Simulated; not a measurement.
The elements of this relaxed trial crystal are hidden behind letters.

```
lattice vectors (Å)
   2.8236    0.0000    0.0000
  -1.4118    2.4453    0.0000
   0.0000    0.0000   15.5129
fractional positions
X 0.6667 0.3333 0.8339
X 0.6667 0.3333 0.0000
X 0.6667 0.3333 0.1661
X 0.6667 0.3333 0.3325
X 0.6667 0.3333 0.6675
Z 0.6667 0.3333 0.5000
Q 0.3333 0.6667 0.9167
Q 0.3333 0.6667 0.0833
Q 0.3333 0.6667 0.2501
Q 0.3333 0.6667 0.4158
Q 0.3333 0.6667 0.5842
Q 0.3333 0.6667 0.7499
```

Computed with DFT PBE, scalar-relativistic, plane waves, PAW. Cutoff 420 eV, Γ-centred 18×18×4 mesh (12-atom cell), Gaussian smearing of 0.10 eV, no spin polarisation.

| Item | Value |
| --- | --- |
| Space group | P-6m2 (No. 187) |
| Conventional cell | a = 2.824 Å, c = 15.513 Å |
| Volume per atom | 8.93 Å³ |
| Density | 4.18 g/cm³ |
| Formation energy | −0.65 eV/atom |
| Gap on the 18×18×4 mesh of the 12-atom cell | 0 eV (the bands overlap slightly) |

Energies are uncorrected and count from the elements' standard states at the same level.

Question: X is a p-block element of period 3, Z is a d-block element of period 4 and Q is a p-block element of period 2. Which elements are they?

Answer: X = Al, Z = V, Q = N, so the formula is Al5VN6. Density times volume gives a mean mass of 4.18 × 8.93/1.6605 = 22.5 u per atom, and this set has 22.5 u. Around Al on a site of symmetry 3m lie 6 N at 2.08–2.09 Å; around V lie 6 N at 2.09 Å and 2 Al at 2.60 Å; around N on its first site lie 6 Al at 2.08 Å; 4 more sites not described. Other sets within the hints have nearly the same mass, so mass alone doesn't settle it; this one was computed.

The zero gap may come from the functional, which often closes small gaps, or the cell may be a true semimetal. Trial moments died out on the coarse mesh, so the last step has no spin; another magnetic start might hold. A structure relaxed within its symmetry needn't be a true minimum. Another cell of Al5VN6 relaxed alike, in P-3m1, lies 0.48 eV/atom lower, so this cell isn't the stable form at this level.

Wall-clock times with 12 atoms in the input, where recorded: PBE single point, 12 s; PBE cell relaxation (4 runs), 63 to 97 s each. They ran on one thread of Intel Xeon Platinum 8488C (Sapphire Rapids). Launch command: `dft run input.yaml --threads 1 --pin off --max-ram 2560MiB --backend cpu --events-out ev --progress --plain --runs-dir out`. The times give a sense of scale, and aren't a controlled comparison. The hosts were shared, so the times are rough. The program was a development build.
